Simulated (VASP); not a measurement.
# P₂: bond curve in the RPA

P₂, molecule in box, 2 atoms in the cell. PBE, RPA total energies; PAW potentials P_GW (PBE set).

## Input

INCAR.step1:
```
SYSTEM = P
ISMEAR = 0 ; SIGMA = 0.01
EDIFF = 1E-8 ; PREC = Accurate
LASPH = .TRUE. ; LREAL = .FALSE.
LCHARG = .FALSE. ; ENCUT = 300
GGA = PE ; LWAVE = .TRUE.
ALGO = Normal
```

INCAR.step2:
```
SYSTEM = P
ISMEAR = 0 ; SIGMA = 0.01
EDIFF = 1E-8 ; PREC = Accurate
LASPH = .TRUE. ; LREAL = .FALSE.
LCHARG = .FALSE. ; ENCUT = 300
GGA = PE ; ALGO = Eigenval
NELM = 1 ; LWAVE = .FALSE.
PRECFOCK = Fast ; LHFCALC = .TRUE.
AEXX = 1.0 ; ALDAC = 0.0
AGGAC = 0.0 ; HFRCUT = -1
```

INCAR.step3:
```
SYSTEM = P
ISMEAR = 0 ; SIGMA = 0.01
EDIFF = 1E-8 ; PREC = Accurate
LASPH = .TRUE. ; LREAL = .FALSE.
LCHARG = .FALSE. ; ENCUT = 300
GGA = PE ; ALGO = ACFDT
NOMEGA = 8 ; LWAVE = .FALSE.
PRECFOCK = Fast
```

KPOINTS:
```
k-points
0
Gamma
  1 1 1
```

POSCAR.step1:
```
P
1.0
    8.0000000000      0.0000000000      0.0000000000
    0.0000000000      8.0000000000      0.0000000000
    0.0000000000      0.0000000000      8.4000000000
P
2
Direct
    0.5000000000      0.5000000000      0.3940595238
    0.5000000000      0.5000000000      0.6059404762
```

POSCAR.step4:
```
P
1.0
    8.0000000000      0.0000000000      0.0000000000
    0.0000000000      8.0000000000      0.0000000000
    0.0000000000      0.0000000000      8.4000000000
P
2
Direct
    0.5000000000      0.5000000000      0.3872976190
    0.5000000000      0.5000000000      0.6127023810
```

POSCAR.step7:
```
P
1.0
    8.0000000000      0.0000000000      0.0000000000
    0.0000000000      8.0000000000      0.0000000000
    0.0000000000      0.0000000000      8.4000000000
P
2
Direct
    0.5000000000      0.5000000000      0.3816607143
    0.5000000000      0.5000000000      0.6183392857
```

POSCAR.step10:
```
P
1.0
    8.0000000000      0.0000000000      0.0000000000
    0.0000000000      8.0000000000      0.0000000000
    0.0000000000      0.0000000000      8.4000000000
P
2
Direct
    0.5000000000      0.5000000000      0.3737738095
    0.5000000000      0.5000000000      0.6262261905
```

POSCAR.step13:
```
P
1.0
    8.0000000000      0.0000000000      0.0000000000
    0.0000000000      8.0000000000      0.0000000000
    0.0000000000      0.0000000000      8.4000000000
P
2
Direct
    0.5000000000      0.5000000000      0.3534880952
    0.5000000000      0.5000000000      0.6465119048
```

Commands (each step's output is kept before the next begins):
```
cat potpaw_PBE.64/P_GW/POTCAR > POTCAR
cp INCAR.step1 INCAR
cp POSCAR.step1 POSCAR
mpirun -np 8 vasp_gam > vasp.out
cp INCAR.step2 INCAR
mpirun -np 8 vasp_gam > vasp.out
rm WAVECAR CHG
cp INCAR.step3 INCAR
mpirun -np 8 vasp_gam > vasp.out
rm WAVECAR CHG
cp INCAR.step1 INCAR
cp POSCAR.step4 POSCAR
mpirun -np 8 vasp_gam > vasp.out
cp INCAR.step2 INCAR
mpirun -np 8 vasp_gam > vasp.out
rm WAVECAR CHG
cp INCAR.step3 INCAR
mpirun -np 8 vasp_gam > vasp.out
rm WAVECAR CHG
cp INCAR.step1 INCAR
cp POSCAR.step7 POSCAR
mpirun -np 8 vasp_gam > vasp.out
cp INCAR.step2 INCAR
mpirun -np 8 vasp_gam > vasp.out
rm WAVECAR CHG
cp INCAR.step3 INCAR
mpirun -np 8 vasp_gam > vasp.out
rm WAVECAR CHG
cp INCAR.step1 INCAR
cp POSCAR.step10 POSCAR
mpirun -np 8 vasp_gam > vasp.out
cp INCAR.step2 INCAR
mpirun -np 8 vasp_gam > vasp.out
rm WAVECAR CHG
cp INCAR.step3 INCAR
mpirun -np 8 vasp_gam > vasp.out
rm WAVECAR CHG
cp INCAR.step1 INCAR
cp POSCAR.step13 POSCAR
mpirun -np 8 vasp_gam > vasp.out
cp INCAR.step2 INCAR
mpirun -np 8 vasp_gam > vasp.out
rm WAVECAR CHG
cp INCAR.step3 INCAR
mpirun -np 8 vasp_gam > vasp.out
```

## Result

- RPA: depth below the longest distance (meV/atom): 1160
- PBE: depth below the longest distance (meV/atom): 1231
- Exact exchange without correlation: depth below the longest distance (meV/atom): 1969

Energy from the last point (meV/atom) against distance:

| A, bond length | PBE | Exact exchange, no correlation | RPA |
|---|---|---|---|
| 1.78 | -1070 | -1913 | -1013 |
| 1.893 | -1230 | -1946 | -1160 |
| 1.988 | -1177 | -1777 | -1101 |
| 2.121 | -937.1 | -1368 | -864.7 |
| 2.461 | 0 | 0 | 0 |

Distance at the minimum: RPA 1.90 Å, PBE 1.91 Å.

Limits: The box is 8 Å wide, so the molecule feels its copies and the curve isn't quite that of a free one.

VASP 6.6.1 took 705 s on 8 cores (Intel Xeon 6975P-C (Granite Rapids)), a shared host.
